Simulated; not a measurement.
The system is CrTe2.

```
CELL_PARAMETERS angstrom
3.87757 0.00000 0.00000
-1.93879 3.35808 0.00000
0.00000 0.00000 6.25533
ATOMIC_POSITIONS crystal
Cr 0.00000 0.00000 0.00000
Te 0.33333 0.66667 0.25200
Te 0.66667 0.33333 0.74800
```

The cell was built by a generator and isn't the measured one.

Base run:

* Program: an electronic-structure code
* Functional: r2SCAN
* Potentials or basis: built-in PAW
* Cutoff: 500 eV (not typed: the program's choice for these potentials)
* k mesh: 6 × 6 × 3
* Occupations: gaussian, width 0.05 eV
* Spin: collinear spin, random start
* Starting moments: [0.02, 0.0, 0.0] μB
* Hubbard terms: Cr d U = 6 eV

Its results: band gap on the k mesh none (metal or under the smearing width); pressure 4.8 GPa; net moment 2.80 μB per cell; site moments Cr +3.82; Te -0.41 μB; largest force 0.511 eV/Å.

Question: The run is repeated on the same cell with these changes: hubbard terms from Cr d U = 6 eV to none; hubbard projectors from ortho-atomic (the default) to none; moments at the start from [0.02, 0.0, 0.0] to [-3.21, 0.0, 0.0]. What comes out?

Answer: Band gap on the k mesh none (metal or under the smearing width); pressure -1.5 GPa; net moment -2.59 μB per cell; site moments Cr -3.05; Te +0.21 μB; largest force 0.276 eV/Å.

Caveats: the magnetic or orbital state may not be the lowest; a cell with one magnetic atom can't hold antiferromagnetic order, which such compounds often take; the PAW data sets come from PBE, with cores solved anew for the run's functional, which leaves a small shift of forces and pressure; the U is typed as a test and isn't derived for this compound (some runs).

Wall time of the runs with 3 atoms in the input: r2SCAN single point, 12 s; r2SCAN+U single point, 14 s. They ran on 2 threads of Arm Neoverse V2. Launch command: `dft run input.yaml --threads 2 --pin off --max-ram 5632MiB --backend cpu --events-out ev --progress --plain --runs-dir out`. Each time covers all that its run computed. The hosts were shared, and the program was a development build.
